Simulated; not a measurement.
## Pressure against volume in DyAs4Os

The structure comes from a generated guess, relaxed at this level; another structure or a mixture of phases may lie lower.

The calculation used an electronic-structure code, DFT PBE, scalar-relativistic, plane waves, PAW, and for the lanthanide a 4f-in-core norm-conserving potential. Settings of the last relaxation (6-atom cell): 630 eV, 8×8×4 k points, Gaussian smearing of 0.10 eV, no spin polarisation.

```xyz
6
Lattice="4.0929 0.0000 0.0000 0.0000 4.0929 0.0000 0.0000 0.0000 7.5522" Properties=species:S:1:pos:R:3 pbc="T T T"
Dy    0.0000    0.0000    0.0000
As    2.0464    0.0000    5.3588
As    0.0000    2.0464    2.1935
As    2.0464    0.0000    2.1935
As    0.0000    2.0464    5.3588
Os    2.0464    2.0464    3.7761
```

The cell was set to several volumes, with shape and atoms relaxed at each where symmetry leaves them free. Pressure is positive in compression, and energies count from the lowest row. No row has a gap on its mesh.

```tsv
row	V (Å³/atom)	P (GPa)	ΔE (meV/atom)
1	18.555	15.74	111.3
2	19.188	10.83	59.2
3	19.820	?	?
4	20.453	3.07	5.8
5	21.085	-0.03	0.0
6	21.718	-2.70	5.5
7	22.351	-4.95	20.7
8	23.194	-7.47	53.7
```

**Question.** Find B = −V·ΔP/ΔV from rows 4 and 6 and from rows 1 and 2, and from the two its slope B′ and its value B0 at zero pressure.

**Answer.** Rows 4 and 6 give −(20.453 + 21.718)/2 × (-2.70 − (3.07))/(21.718 − 20.453) = 96.2 GPa at a mean pressure of 0.18 GPa. Rows 1 and 2 give −(18.555 + 19.188)/2 × (10.83 − (15.74))/(19.188 − 18.555) = 146.4 GPa at a mean pressure of 13.29 GPa. So B′ = (146.4 − 96.2)/(13.29 − (0.18)) = 3.83 and B0 = 96.2 − 3.83 × (0.18) = 95.5 GPa. A third-order Birch–Murnaghan fit to all the energies gives B0 = 95.3 GPa and B′ = 4.0.

**Question.** Estimate the pressure and energy of row 3.

**Answer.** From row 5, V0 = 21.085 × (1 + (-0.03)/95.5) = 21.078 Å³/atom. Murnaghan's form P = (B0/B′)·[(V0/V)^B′ − 1] gives (95.5/3.83) × [(21.078/19.820)^3.83 − 1] = 6.63 GPa; the computed pressure is 6.67 GPa, so the estimate is off by -0.04 GPa. The work of compression from row 4, with the mean of the two pressures, gives ΔE = 5.8 + (6.63 + 3.07)/2 × (20.453 − 19.820)/160.2 × 1000 = 25.0 meV/atom (1 eV/Å³ = 160.2 GPa); the computed value is 24.9 meV/atom.

Spin–orbit coupling, which can matter for Os, is left out. Trial moments died out on the coarse mesh, so the last step has no spin; another magnetic start might hold. All volumes keep the k mesh of the relaxed cell. Symmetry constrained the relaxation, so the result can be a saddle point.

The lanthanide is trivalent by construction, without f bands, f moments or other valences.

Wall time of the runs with 6 atoms in the input, where recorded: PBE single point, 29 s; PBE cell relaxation (2 runs), 66 s to 2.2 min each; PBE fixed-volume relaxation (7 runs), 2.1 to 2.7 min each. They ran on one thread of Arm Neoverse V2. Launch command: `dft run input.yaml --threads 1 --pin off --max-ram 2816MiB --backend cpu --events-out ev --progress --plain --runs-dir out`. This isn't a like-for-like benchmark. The hosts were shared with other jobs. The program was a development build.
